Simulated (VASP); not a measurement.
Crystal: AlTe2.

```xyz
3
Lattice="4.4347 0.0000 0.0000 0.0000 4.4347 0.0000 0.0000 0.0000 3.0459" Properties=species:S:1:pos:R:3 pbc="T T T"
Al    2.2174    2.2174    1.5229
Te    0.0000    2.2174    0.0000
Te    2.2174    0.0000    0.0000
```

The cell was built by a generator and needn't be a form met in nature.

```yaml
Program: VASP 6.6.1
Task: relaxation of cell and atoms
Functional: PBE
Potentials_or_basis: VASP PAW PBE potentials, release 64 (Al, Te)
Cutoff: 600 eV
k_mesh: 4 × 4 × 6
Occupations: gaussian, width 0.1 eV
Spin: no spin polarisation
```

At the start: pressure 37.3 GPa; volume 19.97 Å³/atom.

Problem. How do energy, volume and symmetry change on relaxing?

Solution. Over 12 steps the energy falls by 819.7 meV/atom and the volume is 28.86 Å³/atom (+44.6 %); space group P4/mmm (No. 123, to 0.05 Å).

Step by step:
```tsv
step	energy change (eV)	largest force (eV/Å)	pressure (GPa)	volume (Å³)
1	0.0000	0.0000	37.28	59.90
2	-1.6763	0.0000	-6.39	109.83
3	-2.2644	0.0000	-0.17	86.16
4	-2.2638	0.0000	-0.48	86.75
5	-2.3175	0.0000	-0.54	86.66
6	-2.4137	0.0000	-0.43	86.33
7	-2.4337	0.0000	1.36	85.11
8	-2.4572	0.0000	0.58	85.63
9	-2.4576	0.0000	0.51	85.68
10	-2.4577	0.0000	0.46	85.72
11	-2.4581	0.0000	-0.40	87.33
12	-2.4590	0.0000	-0.01	86.59
```

Final structure:
```
Al Te
1.0
     4.70854    0.00000    0.00000
     0.00000    4.70854    0.00000
     0.00000    0.00000    3.90585
Al Te
1 2
Direct
  0.50000 0.50000 0.50000
  0.00000 0.50000 0.00000
  0.50000 0.00000 0.00000
```

Caveat: the volume moved by over 15 % at a fixed basis, so the end points are rough.

Cost: the PBE cell relaxation behind this (3 atoms in its input) took 75 s (wall time) on one MPI rank of Intel Xeon Platinum 8488C (Sapphire Rapids). Command: `mpirun -np 1 vasp_std > vasp.out`. The host was shared with other jobs.
